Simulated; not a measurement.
Two free-standing sheets computed with a PAW code: MgI2 (2H monolayer, relaxed with r2SCAN, a = 4.086 Å); MgSe (honeycomb monolayer, relaxed with r2SCAN, a = 4.281 Å). Levels count from the vacuum; they are Kohn-Sham or hybrid levels of free sheets, without interface dipoles, strain from stacking or quasiparticle shifts. All cells are non-magnetic, without nuclear motion, and some may be hypothetical.

| level | MgI2 valence top (eV) | MgI2 conduction bottom (eV) | MgSe valence top (eV) | MgSe conduction bottom (eV) |
| --- | --- | --- | --- | --- |
| PBE | -6.12 | -3.14 | -5.68 | -2.88 |
| r2SCAN | -6.45 | -2.89 | -5.95 | -2.44 |
| HSE06 | -6.75 | -2.88 | -6.32 | -2.51 |
| HSE06+SOC | -6.34 | -2.86 | -6.32 | -2.51 |
| PBE0 | -7.11 | -2.53 | -6.71 | -2.19 |

**Work out the band offsets of the pair with HSE06+SOC.** Valence offset: -6.32 − (-6.34) = 0.02 eV, with MgSe on top. Conduction offset: |-2.86 − (-2.51)| = 0.35 eV, with MgI2 lower.

**Which type of alignment is that, and where do carriers collect?** Type II: holes collect in MgSe and electrons in MgI2, across an interlayer gap of -2.86 − (-6.32) = 3.46 eV. One offset is under 0.1 eV, so the type isn't safe. All levels in the table give this type.

**What is the lattice mismatch?** (4.281 − 4.086)/4.086 = +4.8 %, so a stack forms a moiré pattern or strains both layers.

**Do the edges of MgI2 straddle the water redox levels at pH 0, −4.44 and −5.67 eV?** The conduction bottom, -2.86 eV, lies 1.58 eV above H⁺/H₂, and the valence top, -6.34 eV, 0.67 eV below O₂/H₂O: yes, before overpotentials and solvation.

Only the levels marked +SOC include spin-orbit coupling.

The meshes of the hybrids are coarse, so their gaps aren't converged to the digits shown.

Run times: 14 timed runs behind this (inputs of 2 to 3 atoms) needed 7.7 s to 2.2 min of wall time each (median 27 s), on 2 threads of AMD EPYC 7R13 (Zen 3), plus one NVIDIA H100 GPU for 10 of the runs. Among them: PBE band structure (2 runs), 9 to 12 s each on 2 threads; PBE0 single point (2 runs), 41 to 51 s each on one NVIDIA H100 GPU, with 2 threads. Each time covers all that its run computed. The hosts were shared, so the times are rough. The program was a development build.
